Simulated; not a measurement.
**Straining KMgF3 (Pm-3m): density functionals against G0W0**

Aim: how the gap of KMgF3 (Pm-3m) follows strain, by a semilocal functional, a hybrid and G0W0.

Main program and level: unnamed code; a semilocal functional, HSE06 and G0W0, plane waves, PAW.

**1. The starting structure**

It takes space group Pm-3m (No. 221, cubic). The conventional cell has a = 3.986 Å, b = 3.986 Å, c = 3.986 Å, α = 90.00°, β = 90.00°, γ = 90.00°. Nearest to K lie 12 F at 2.82 Å. Nearest to Mg lie 6 F at 1.99 Å. F has 2 Mg at 1.99 Å and 4 K at 2.82 Å nearest. Farther neighbours and most contacts between anions are not listed.

The start is a cell from the Crystallography Open Database.

**2. Unstrained: relaxing the ions**

A relaxation at this level of theory: leftover forces would pass straight into the levels.

This step: DFT, PBE, plane waves, PAW; PAW set soft_1.

Contents of input.yaml:

```yaml
crystal:
  lattice:
    - [3.9859, 0.0, 0.0]
    - [0.0, 3.9859, 0.0]
    - [0.0, 0.0, 3.9859]
  atoms:
    - { symbol: K, position: [0.5, 0.5, 0.5] }
    - { symbol: Mg, position: [0.0, 0.0, 0.0] }
    - { symbol: F, position: [0.5, 0.0, 0.0] }
    - { symbol: F, position: [0.0, 0.5, 0.0] }
    - { symbol: F, position: [0.0, 0.0, 0.5] }
kpoints:
  mp_grid: { grid: [6, 6, 6] }
hamiltonian:
  xc: pbe
  pseudopotentials: { kind: paw, paw: { folder: soft_1 } }
scf:
  occupations: { method: fermi_dirac, width: 0.02 }
relax:
  f_tol: 0.01
```

Started as:

```
> dft run input.yaml --threads 3 --pin off --max-ram 92160MiB --backend cuda --events-out ev --progress --plain --runs-dir out --devices 1 --max-vram 13GiB
```

Numbers of over 12 decimals in the logs are rounded to 6 here.

What it wrote:

```text
GPUs: using 1 of 1 available (devices: 1).
Engine: dft, x86_64-unknown-linux-gnu
Pseudopotentials: kind: paw
Pseudopotential: K, paw, valence charge 9, recommended cutoff 420 eV (normal), soft_1/K.paw
Pseudopotential: Mg, paw, valence charge 10, recommended cutoff 420 eV (normal), soft_1/Mg.paw
Pseudopotential: F, paw, valence charge 7, recommended cutoff 420 eV (normal), soft_1/F.paw
Functional definition: PBE
  parameter kappa = 0.804
  parameter beta = 0.066725
  exchange = pbe_x(kappa = kappa, mu = beta*pi^2/3)
  correlation = pbe_c(beta = beta)
device memory: the entry about to start is reckoned to put 0.7 GiB on a device that reports 29.7 GiB free (of which the cap on the GPU budget leaves the run 13.0 GiB)
GPU FFT provider: cuFFT
GPU libraries: cuBLAS 13.8.2, cuFFT 12.4.0, cuSOLVER 12.3.4
Crystal: 5 atoms, lattice volume = 63.326 Å³
Basis set: ecut = 420 eV, 1237 PW (Γ), exchange–correlation on 54×54×54 points (8 copies of the dense FFT grid, shifted against one another)
Bands: 25, of which v1, the nominal top of the filled ones, is band 20 counted from 1 (19 counted from 0)
Symmetry: 48 space group operations
Space group: Pm-3m (ITA 221), of the structure as read, at distance tolerance 4.0e-5 Å
k-points: 20 of 216
Non-local potential: K, projectors of the file, l = 0: 3, l = 1: 2, l = 2: 2
Non-local potential: Mg, projectors of the file, l = 0: 3, l = 1: 2, l = 2: 1
Non-local potential: F, projectors of the file, l = 0: 2, l = 1: 2, l = 2: 1
PAW form: soft (Blöchl's): semilocal exchange-correlation on the pseudo side does not see the compensation charge
PAW one-centre angular grid: K, 110 points (default); XC on 64 Gauss nodes
PAW one-centre angular grid: Mg, 110 points (default); XC on 64 Gauss nodes
PAW one-centre angular grid: F, 110 points (default); XC on 64 Gauss nodes
Initial density: superposition of atomic densities (chi_scale 0.1, normalization cell, long waves kept (reshape's long-wave potential 0.00 eV rms))
Initial wavefunctions: pseudopotential atomic-orbital guess
GPU buffer pool allocated for 19683 grid points (all kernels)
GPU transforms: local potential and band sums: pruned to the plane-wave sphere, on 27×27×27
Functional: x = pbe(κ = 0.804, μ = 0.219515), c = pbe(β = 0.066725)
SCF iter   1: F=—  HF=-5897.933701 eV  |F-HF|=—  |Δ(HF+E_count)|=         —  Δρ=1.38e-1  dr2=9.72e0  ethr=3.10e-3  ⟨swp⟩=6.8  Hψ=2619  notcnv=0
preconditioner: auto → Resta (q_TF=auto, 2.527 Å⁻¹)  ε∞=3.6  [insulator: Δε(μ)=4.860 eV  Ē_g=15.859 eV  σ=0.020 eV  W_gap=1.00  n_scr=18 (ndim 8)  ℏωp=25.6 eV  f_vac=0.000  D(μ)=0.00/eV (n_scr^D=0)  ε∞_Penn≈3.6]
SCF iter   2: F=—  HF=-5895.012310 eV  |F-HF|=—  |Δ(HF+E_count)|=    2.92e0  Δρ=4.80e-2  dr2=1.22e0  ethr=3.10e-3  ⟨swp⟩=3.6  Hψ=1874  notcnv=0  defer=20
SCF iter   3: F=—  HF=-5894.765858 eV  |F-HF|=—  |Δ(HF+E_count)|=   2.46e-1  Δρ=2.10e-2  dr2=3.33e-1  ethr=3.05e-3  ⟨swp⟩=3.0  Hψ=1075  notcnv=0  defer=20
SCF iter   4: F=—  HF=-5894.700046 eV  |F-HF|=—  |Δ(HF+E_count)|=   6.58e-2  Δρ=5.01e-3  dr2=1.33e-2  ethr=8.32e-4  ⟨swp⟩=3.6  Hψ=1657  notcnv=0  defer=18
SCF iter   5: F=—  HF=-5894.703728 eV  |F-HF|=—  |Δ(HF+E_count)|=   3.68e-3  Δρ=1.06e-3  dr2=3.99e-4  ethr=3.34e-5  ⟨swp⟩=2.6  Hψ=985  notcnv=0  defer=20
SCF iter   6: F=—  HF=-5894.703924 eV  |F-HF|=—  |Δ(HF+E_count)|=   1.96e-4  Δρ=2.40e-4  dr2=2.53e-5  ethr=9.98e-7  ⟨swp⟩=2.0  Hψ=1134  notcnv=0  defer=20
SCF iter   7: F=—  HF=-5894.704536 eV  |F-HF|=—  |Δ(HF+E_count)|=   6.12e-4  Δρ=5.82e-5  dr2=7.35e-7  ethr=6.33e-8  ⟨swp⟩=2.0  Hψ=880  notcnv=0  defer=20
SCF iter   8: F=-5894.704537 eV  HF=-5894.704537 eV  |F-HF|=1.13e-8  |Δ(HF+E_count)|=   9.96e-7  Δρ=5.76e-6  dr2=1.58e-8  ethr=2.50e-10  ⟨swp⟩=4.8  Hψ=1808  notcnv=0
SCF 1 converged in 8 iterations: F = -5894.704537 eV  dr2 = 1.58e-8
[...]
relax step   1: F+E_penalty+E_count = -5894.70453707 eV  Δ(F+E_penalty+E_count) = +0.000e0 eV  max|allowed force component| = 3.524e-25 eV/Å  Δτ_max = 0.0000 Å  (8 SCF iters, accepted)
SCF converged after 8 iterations
Free energy (F): -5894.704537 eV
Harris-Foulkes:  -5894.704537 eV  (|F-HF|=1.13e-8)
Internal energy: -5894.704537 eV  (E = F + TS)
E sigma→0 (E₀):  -5894.704537 eV
Fermi energy:    6.513687 eV
--- Per-component energies (eV) ---
  E_band       = -500.996012
  E_kinetic    = 925.271188
  E_local      = -3841.535855  (includes V_loc(G=0)·N_el)
  E_nonlocal   = 468.985248
  E_hartree    = 1369.490613
  E_xc         = -396.724251
  E_vxc        = -500.777203  (∫ρ·V_xc dr)
  E_paw        = -1698.555797  (= ΣΔE_a)
  E_vpaw       = -291.924487  (= ΣTr[D̂ρ^β])
  E_aug_tail   = 0.001871  (compensation charges beyond the density's cutoff)
  E_ewald      = -2721.637555
  E_smearing   = -0.000000  (= −TS)
  E_closure    = -0.000000  (closes the sum)
  Σ components = -5894.704537   (vs F -5894.704537, Δ=0.00e0)
--- Forces (eV/Å), atoms counted from 1 ---
  atom   1  K      0.00000000     0.00000000     0.00000000
  atom   2  Mg     0.00000000     0.00000000     0.00000000
  atom   3  F      0.00000000    -0.00000000    -0.00000000
  atom   4  F      0.00000000     0.00000000     0.00000000
  atom   5  F      0.00000000    -0.00000000     0.00000000
  max |Σ_I F_I| component: 8.66e-25 eV/Å
--- Relaxed structure (1 steps of the walk, 1 accepted, 0 SCFs on fresh bases) ---
  F+E_penalty+E_count = -5894.70453707 eV   max|allowed force component| = 3.524e-25 eV/Å
  atoms:
    - { symbol: K, position: [0.500000, 0.500000, 0.500000] }
    - { symbol: Mg, position: [0.0, 0.0, 0.0] }
    - { symbol: F, position: [0.500000, 0.0, 0.0] }
    - { symbol: F, position: [0.0, 0.500000, 0.0] }
    - { symbol: F, position: [0.0, 0.0, 0.500000] }
```

The job ended after 4.6 s (1 × NVIDIA H100 80GB HBM3 (shared by 6 runs) with 3 threads of AMD EPYC 7R13 (Zen 3), shared host; peak memory 0.9 GiB; 4.4 s of CPU time).

The forces vanish from the start, and no atom moves.

**3. Unstrained: PBE**

Changes to input.yaml since step 2:

```diff
@@ -13,2 +13,5 @@
   mp_grid: { grid: [6, 6, 6] }
+  band_path:
+    path: [[0.0, 0.0, 0.0], [0.0, 0.5, 0.0], [0.5, 0.5, 0.0], [0.5, 0.5, 0.5]]
+    npoints: 1
 hamiltonian:
@@ -18,3 +21,6 @@
   occupations: { method: fermi_dirac, width: 0.02 }
-relax:
-  f_tol: 0.01
+  n_extra_bands: 5
+output:
+  eigenvalues: true
+  forces: true
+  stress: true
```

What it wrote:

```text
[...]
GPUs: using 1 of 1 available (devices: 1).
[...]
GPU FFT provider: cuFFT
GPU libraries: cuBLAS 13.8.2, cuFFT 12.4.0, cuSOLVER 12.3.4
Crystal: 5 atoms, lattice volume = 63.326 Å³
Basis set: ecut = 420 eV, 1237 PW (Γ), exchange–correlation on 54×54×54 points (8 copies of the dense FFT grid, shifted against one another)
Bands: 25, of which v1, the nominal top of the filled ones, is band 20 counted from 1 (19 counted from 0)
Symmetry: 48 space group operations
[...]
k-points: 20 of 216
[...]
GPU buffer pool allocated for 19683 grid points (all kernels)
[...]
SCF iter   1: F=—  HF=-5897.933701 eV  |F-HF|=—  |Δ(HF+E_count)|=         —  Δρ=1.38e-1  dr2=9.72e0  ethr=3.10e-3  ⟨swp⟩=6.8  Hψ=2619  notcnv=0
[...]
SCF iter   8: F=-5894.704537 eV  HF=-5894.704537 eV  |F-HF|=6.72e-9  |Δ(HF+E_count)|=   9.57e-7  Δρ=6.48e-6  dr2=1.77e-8  ethr=2.50e-10  ⟨swp⟩=10.9  Hψ=2796  notcnv=0
SCF 1 converged in 8 iterations: F = -5894.704537 eV  dr2 = 1.77e-8
[...]
concurrent solve slots: 2 of 3 are kept, ahead of what memory takes: no pass of the eigensolver takes more rounds on 2
[...]
NSCF: frozen V_eff on 4 k-points
SCF converged after 8 iterations
Free energy (F): -5894.704537 eV
[...]
Internal energy: -5894.704537 eV  (E = F + TS)
E sigma→0 (E₀):  -5894.704537 eV
Fermi energy:    6.513684 eV
[...]
--- Stress (GPa, compression-positive) ---
        3.829999       0.000000       0.000000
        0.000000       3.829999       0.000000
        0.000000       0.000000       3.829999
  P = ⅓ Tr σ = 3.8300 GPa (38.300 kbar)
--- Band table (eV; the first three rows and the last of 20) ---
  k-point 0: bands = [... 16 lower, 2.1977, 2.5015, 2.5015, 2.5015, 10.1562, 12.9136, 12.9136, 15.0380, ... 1 higher]
  k-point 1: bands = [... 16 lower, 2.1418, 2.2449, 2.4485, 2.4485, 10.6374, 13.1556, 13.1999, 15.1603, ... 1 higher]
  k-point 2: bands = [... 16 lower, 2.0247, 2.0247, 2.3453, 2.3453, 11.8130, 13.6622, 13.6673, 15.4424, ... 1 higher]
  k-point 19: bands = [... 16 lower, 1.7158, 2.8221, 2.8221, 2.8221, 13.2845, 13.2845, 13.2845, 16.7873, ... 1 higher]
```

Elapsed: 8.7 s, on 1 × NVIDIA H100 80GB HBM3 (shared by 6 runs) with 3 threads; peak memory 0.93 GiB; 8.9 s of CPU time.

Numbers from this step:

- pressure: 3.830 GPa
- gap: 7.334 eV
- valence top at: R
- conduction bottom at: Γ
- least direct gap: 7.655 eV

The gap is indirect, with the least direct gap 0.32 eV higher.

**4. Unstrained: G0W0**

G0W0 replaces the xc potential by the self-energy, built once from these orbitals. Only a window of levels is corrected, while the sums run over the empty bands that the input names. This step takes PAW set soft_1 files.

This step: G0W0 on PBE, plane waves, PAW; PAW set soft_1.

input.yaml, the sections that differ from step 3:

```yaml
kpoints:
  mp_grid: { grid: [4, 4, 4] }
scf:
  occupations: { method: fixed }
gw:
  n_empty_bands: 238
  ecut_chi: 140
  qp_bands: [v2, c2]
  qp_kpoints: band_edges
  screening: { model: contour_deformation }
# crystal, hamiltonian: as in step 3
# output: removed
```

What it wrote:

```text
GPUs: using 1 of 1 available (devices: 1).
[...]
GPU FFT provider: cuFFT
GPU libraries: cuBLAS 13.8.2, cuFFT 12.4.0, cuSOLVER 12.3.4
Crystal: 5 atoms, lattice volume = 63.326 Å³
Basis set: ecut = 420 eV, 1237 PW (Γ)
Bands: 25, of which v1, the nominal top of the filled ones, is band 20 counted from 1 (19 counted from 0)
Symmetry: 48 space group operations
[...]
k-points: 10 of 64
[...]
GPU buffer pool allocated for 19683 grid points (all kernels)
[...]
SCF iter   1: F=—  HF=-5897.934082 eV  |F-HF|=—  |Δ(HF+E_count)|=         —  Δρ=1.38e-1  dr2=9.73e0  ethr=3.10e-3  ⟨swp⟩=4.0  Hψ=1100  notcnv=0  defer=14
[...]
SCF iter   8: F=-5894.704414 eV  HF=-5894.704414 eV  |F-HF|=2.02e-8  |Δ(HF+E_count)|=   8.34e-7  Δρ=4.99e-6  dr2=1.54e-8  ethr=2.50e-10  ⟨swp⟩=9.2  Hψ=1117  notcnv=0
SCF 1 converged in 8 iterations: F = -5894.704414 eV  dr2 = 1.54e-8
[...]
NSCF: frozen V_eff on 10 k-points, pencils in batches of 32, up to order 100
[...]
G₀W₀ screening: q 1/10
[... further progress lines ...]
SCF converged after 8 iterations
Free energy (F): -5894.704414 eV
[...]
Internal energy: -5894.704414 eV  (E = F + TS)
E sigma→0 (E₀):  -5894.704414 eV
Fermi energy:    2.822569 eV
[...]
--- Band table (eV; the first three rows and the last of 10) ---
  k-point 0: bands = [... 16 lower, 2.1982, 2.5020, 2.5020, 2.5020, 10.1564, 12.9138, 12.9138, 15.0379, ... 1 higher]
  k-point 1: bands = [... 16 lower, 2.0846, 2.0846, 2.3972, 2.3972, 11.1709, 13.4064, 13.4736, 15.2940, ... 1 higher]
  k-point 2: bands = [... 16 lower, 1.9636, 1.9636, 2.2949, 2.2949, 12.9551, 13.2981, 13.9407, 15.6006, ... 1 higher]
  k-point 9: bands = [... 16 lower, 1.7167, 2.8226, 2.8226, 2.8226, 13.2845, 13.2845, 13.2845, 16.7871, ... 1 higher]
--- G₀W₀: contour deformation, 6 samples at zero and on the imaginary axis and 2 off it, 64 q-points, 238 empty bands' worth ---
  eigenvalues of the whole cell's RPA ε∞ on this k-mesh (on a slab, of 1 + 4πα/V) = 2.0113, 2.0113, 2.0113; static W/v taken at q = 0 is 0.497182
  bands read: the sum over 258 bands ends inside a degenerate multiplet in 4 slots, whose members it reads at an even weight; the widest, k=0: bands 257 to 259 (counted from 1) at 2/3 each
  gw.qp_kpoints: band_edges: 10 of 10 stored k-points solved, in 1 pass; an edge of the gap read off the rows below is read off those points alone
    ik  band        ε_KS         Σx   Σc(E_QP)       V_xc       Z   E_QP_lin       E_QP  E_QP is
     0    19      2.5020   -31.8158     5.3005   -24.0067  0.8119    -0.0603    -0.0066  root
     0    20      2.5020   -31.8158     5.3005   -24.0067  0.8119    -0.0603    -0.0066  root
     0    21     10.1564    -7.2035    -3.2925   -11.8817  0.8906    11.5497    11.5422  root
     0    22     12.9138    -5.0359    -3.4915   -10.4619  0.8906    14.8657    14.8483  root
     1    19      2.3972   -31.6275     5.3152   -23.7754  0.8114    -0.1955    -0.1397  root
     1    20      2.3972   -31.6275     5.3152   -23.7754  0.8114    -0.1955    -0.1397  root
     1    21     11.1709    -8.1451    -3.2417   -12.9044  0.8849    12.6980    12.6885  root
     1    22     13.4064    -5.8786    -3.4887   -11.4573  0.8860    15.5178    15.4965  root
[...]
9    19      2.8226   -32.0704     5.4179   -24.1569  0.8101     0.2733     0.3269  root
     9    20      2.8226   -32.0704     5.4179   -24.1569  0.8101     0.2733     0.3269  root
     9    21     13.2845    -6.2326    -3.5987   -11.9028  0.8869    15.3765    15.3561  root
     9    22     13.2845    -6.2326    -3.5987   -11.9028  0.8869    15.3765    15.3561  root
```

The job ended after 18 s (1 × NVIDIA H100 80GB HBM3 (shared by 6 runs) with 3 threads; peak memory 1.1 GiB; 20 s of CPU time).

Numbers from this step:

```yaml
bands_summed: 258
rpa_eps_infinity_on_this_mesh_eigenvalues: 2.011, 2.011, 2.011
plane_waves_in_the_screening_matrix: 251
q_points_in_the_mesh: 64
g0w0_gap_on_the_mesh: 11.22 eV
k_of_the_valence_top: -0.5, -0.5, -0.5
k_of_the_conduction_bottom: 0, 0, 0
starting_gap_on_the_mesh: 7.334 eV
z_at_the_valence_top: 0.8101
z_at_the_conduction_bottom: 0.8906
least_direct_g0w0_gap_on_the_computed_points: 11.55 eV
```

The gap on the mesh goes from 7.33 eV to 11.22 eV, a correction of +3.88 eV. Between the two edge states, bare exchange in place of the xc potential would open the gap by 12.59 eV, and correlation takes back 8.71 eV.

**5. Unstrained: HSE06**

HSE06 mixes in a quarter of exact exchange at short range. Exchange couples all pairs of k points, which makes a full band path dear, so levels are read on the mesh and at chosen points.

This step: DFT, HSE06, plane waves, PAW; PAW set soft_1.

Changes to input.yaml since step 4:

```diff
@@ -13,4 +13,7 @@
   mp_grid: { grid: [4, 4, 4] }
+  band_path:
+    path: [[0.0, 0.0, 0.0], [0.0, 0.5, 0.0], [0.5, 0.5, 0.0], [0.5, 0.5, 0.5]]
+    npoints: 1
 hamiltonian:
-  xc: pbe
+  xc: hse06
   pseudopotentials: { kind: paw, paw: { folder: soft_1 } }
@@ -18,7 +21,4 @@
   occupations: { method: fixed }
-gw:
-  n_empty_bands: 238
-  ecut_chi: 140
-  qp_bands: [v2, c2]
-  qp_kpoints: band_edges
-  screening: { model: contour_deformation }
+  n_extra_bands: 5
+output:
+  eigenvalues: true
```

What it wrote:

```text
[...]
GPUs: using 1 of 1 available (devices: 1).
[...]
davidson cushion auto → on  (no smearing: the cushion is to keep the highest requested band from converging to the state above it; pin scf.eigensolver.cushion to override)
[...]
GPU FFT provider: cuFFT
GPU libraries: cuBLAS 13.8.2, cuFFT 12.4.0, cuSOLVER 12.3.4
Crystal: 5 atoms, lattice volume = 63.326 Å³
Basis set: ecut = 420 eV, 1237 PW (Γ)
Bands: 25, of which v1, the nominal top of the filled ones, is band 20 counted from 1 (19 counted from 0)
Symmetry: 48 space group operations
[...]
k-points: 10 of 64
[...]
GPU buffer pool allocated for 19683 grid points (all kernels)
[...]
SCF iter   1: F=—  HF=-5897.859784 eV  |F-HF|=—  |Δ(HF+E_count)|=         —  Δρ=1.37e-1  dr2=9.60e0  ethr=1.00e-1  ⟨swp⟩=6.9  Hψ=855  notcnv=0
[...]
hybrid SCF converged: 2 outer / 7 inner (+5 warm-up), last move |dexx| = 8.47e-7 eV, tail = 1.78e-7 eV
Stability not checked: this state was not tested for a lower state beside it, because the functional holds exact exchange (a hybrid, or Hartree-Fock), whose exchange loop this test does not read (fock_operator; see scf.lower_state_search)
Free energy (F): -5895.551877 eV
Frozen-core exchange: fock
[...]
Internal energy: -5895.551877 eV  (E = F + TS)
E sigma→0 (E₀):  -5895.551877 eV
Fermi energy:    1.111555 eV
[...]
--- Band table (eV; the first three rows and the last of 10) ---
  k-point 0: bands = [... 16 lower, 0.4477, 0.8082, 0.8082, 0.8082, 10.6869, 13.5300, 13.5300, 15.8558, ... 1 higher]
  k-point 1: bands = [... 16 lower, 0.3356, 0.3356, 0.6941, 0.6941, 11.7221, 14.0575, 14.1224, 16.1493, ... 1 higher]
  k-point 2: bands = [... 16 lower, 0.2160, 0.2160, 0.5811, 0.5811, 13.5472, 13.9745, 14.6383, 16.5171, ... 1 higher]
  k-point 9: bands = [... 16 lower, 0.0206, 1.1116, 1.1116, 1.1116, 13.9864, 13.9864, 13.9864, 17.4455, ... 1 higher]
```

Wall time 19 s (1 × NVIDIA H100 80GB HBM3 (shared by 6 runs) with 3 threads); peak memory 1.1 GiB.

This step gave:

```yaml
gap: 9.575 eV
valence_top_at: R
conduction_bottom_at: Γ
least_direct_gap: 9.879 eV
exact_exchange_fraction: 0.25
```

The gap stands +2.24 eV against PBE.

**6. Hydrostatic +4.0 %: relaxing the ions**

This step: DFT, PBE, plane waves, PAW; PAW set soft_1.

The cell differs from the one that the last finished run ended in (a 3.986 → 4.145 Å, b 3.986 → 4.145 Å, c 3.986 → 4.145 Å).

Contents of input.yaml:

```yaml
crystal:
  lattice:
    - [4.145336, 0.0, 0.0]
    - [0.0, 4.145336, 0.0]
    - [0.0, 0.0, 4.145336]
  atoms:
    - { symbol: K, position: [0.5, 0.5, 0.5] }
    - { symbol: Mg, position: [0.0, 0.0, 0.0] }
    - { symbol: F, position: [0.5, 0.0, 0.0] }
    - { symbol: F, position: [0.0, 0.5, 0.0] }
    - { symbol: F, position: [0.0, 0.0, 0.5] }
kpoints:
  mp_grid: { grid: [6, 6, 6] }
hamiltonian:
  xc: pbe
  pseudopotentials: { kind: paw, paw: { folder: soft_1 } }
scf:
  occupations: { method: fermi_dirac, width: 0.02 }
relax:
  f_tol: 0.01
```

What it wrote:

```text
GPUs: using 1 of 1 available (devices: 1).
[...]
GPU FFT provider: cuFFT
GPU libraries: cuBLAS 13.8.2, cuFFT 12.4.0, cuSOLVER 12.3.4
Crystal: 5 atoms, lattice volume = 71.233 Å³
Basis set: ecut = 420 eV, 1357 PW (Γ), exchange–correlation on 60×60×60 points (8 copies of the dense FFT grid, shifted against one another)
Bands: 25, of which v1, the nominal top of the filled ones, is band 20 counted from 1 (19 counted from 0)
[...]
E sigma→0 (E₀):  -5894.686090 eV
Fermi energy:    5.057715 eV
[...]
--- Relaxed structure (1 steps of the walk, 1 accepted, 0 SCFs on fresh bases) ---
  F+E_penalty+E_count = -5894.68608975 eV   max|allowed force component| = 9.440e-26 eV/Å
  atoms:
    - { symbol: K, position: [0.500000, 0.500000, 0.500000] }
    - { symbol: Mg, position: [0.0, 0.0, 0.0] }
    - { symbol: F, position: [0.500000, 0.0, 0.0] }
    - { symbol: F, position: [0.0, 0.500000, 0.0] }
    - { symbol: F, position: [0.0, 0.0, 0.500000] }
[key lines of the parts left out:]
SCF converged after 8 iterations
Free energy (F): -5894.686090 eV
```

The job ended after 6.5 s (1 × NVIDIA H100 80GB HBM3 (shared by 6 runs) with 3 threads; peak memory 0.9 GiB).

The forces vanish from the start, and no atom moves.

(Continued in part 2 of 4.)

[Paths, hosts, dates, memory and timing lines, banners, echoed tables and standing remarks are left out of the program output.]

[Logs are printed without paths, hosts, clocks, repeated set-up lines and the standing remarks that a program may print on its own settings, such as how far it seeks lower states.]

[Runs of the session that timed out or met a known fault of the program may be left out.]

[Cells called generated may have been cut or substituted from an entry of the Crystallography Open Database or the Materials Project.]

[Hosts, paths, dates, database ids (printed as entryN), source tags and the programs' standing remarks are cut or masked in the printed files.]
